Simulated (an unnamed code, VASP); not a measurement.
## Cu in VASP and in the unnamed code

Contents of INCAR:

```
SYSTEM = Cu
  ALGO = Normal
  EDIFF = 1E-6
  EDIFFG = -0.005
  ENCUT = 600
  GGA = PE
  IBRION = 2
  ISIF = 3
  ISMEAR = -1
  LASPH = .True.
  LCHARG = .False.
  LREAL = .False.
  LWAVE = .False.
  NELM = 60
  NSW = 60
  PREC = Accurate
  SIGMA = 0.08
```

The input KPOINTS:

```
k-points
0
Gamma
  13 13 13
  0 0 0
```

File POSCAR:

```
Cu
1.0
    0.0000000000      2.4627820114      2.4627820114
    2.4627820114      0.0000000000      2.4627820114
    2.4627820114      2.4627820114      0.0000000000
Cu
2
Direct
   -0.1250000000     -0.1250000000     -0.1250000000
    0.1250000000      0.1250000000      0.1250000000
```

Input for the unnamed code:

```yaml
crystal:
  lattice:
    - [0.0, 2.4627820114, 2.4627820114]
    - [2.4627820114, 0.0, 2.4627820114]
    - [2.4627820114, 2.4627820114, 0.0]
  atoms:
    - { symbol: Cu, position: [-0.125, -0.125, -0.125] }
    - { symbol: Cu, position: [0.125, 0.125, 0.125] }
kpoints:
  mp_grid: { grid: [13, 13, 13] }
scf:
  occupations: { method: fermi_dirac, width: 0.08 }
hamiltonian:
  xc: pbe
  pseudopotentials: { kind: paw }
output:
  forces: true
  stress: true
relax:
  f_tol: 0.005
  max_steps: 40
  cell: {}
```

Alike in both runs: task relaxation of cell and atoms; functional PBE; k mesh 13 × 13 × 13; occupations fermi-dirac, width 0.08 eV; no spin polarisation.

|  | VASP | unnamed code |
| --- | --- | --- |
| version | VASP 6.6.1 | unnamed code |
| potentials or method | VASP PAW PBE potentials, release 64 (Cu) | PAW with the unnamed code's default frozen-core files, scalar-relativistic |
| plane-wave cutoff (eV) | 600 | 420 |
| valence electrons in the cell | 22 | 38 |

The unnamed code gave:

| Quantity | Value |
| --- | --- |
| relaxed volume (Å³/atom) | 19.18 |
| relaxed cell length with the largest relative difference (Å) | 3.785 |
| energy change over the relaxation (meV/atom) | -261 |

Question: Which values does VASP return?

Answer: Relaxed volume (Å³/atom): 19.26; relaxed cell length with the largest relative difference (Å): 3.791; energy change over the relaxation (meV/atom): -270.

The two sets of potentials don't hold the same shells in valence.

Caveats: the volume moved by over 15 % (VASP).

Run times:

|  | VASP | unnamed code |
| --- | --- | --- |
| wall time | not given | 26 s |
| run on | 1 core | 1 thread |
| processor | Intel Xeon Platinum 8488C (Sapphire Rapids) | Arm Neoverse V1 |
| launch command | `mpirun -np 1 vasp_std > vasp.out` | `dft run input.yaml --threads 1 --pin off --max-ram 2048MiB --backend cpu --events-out ev --progress --plain --runs-dir out` |

Each time is that of a single run on a shared host, so it is rough. The unnamed code's time covers its whole relaxation, of 9 steps. The unnamed code was a development build.
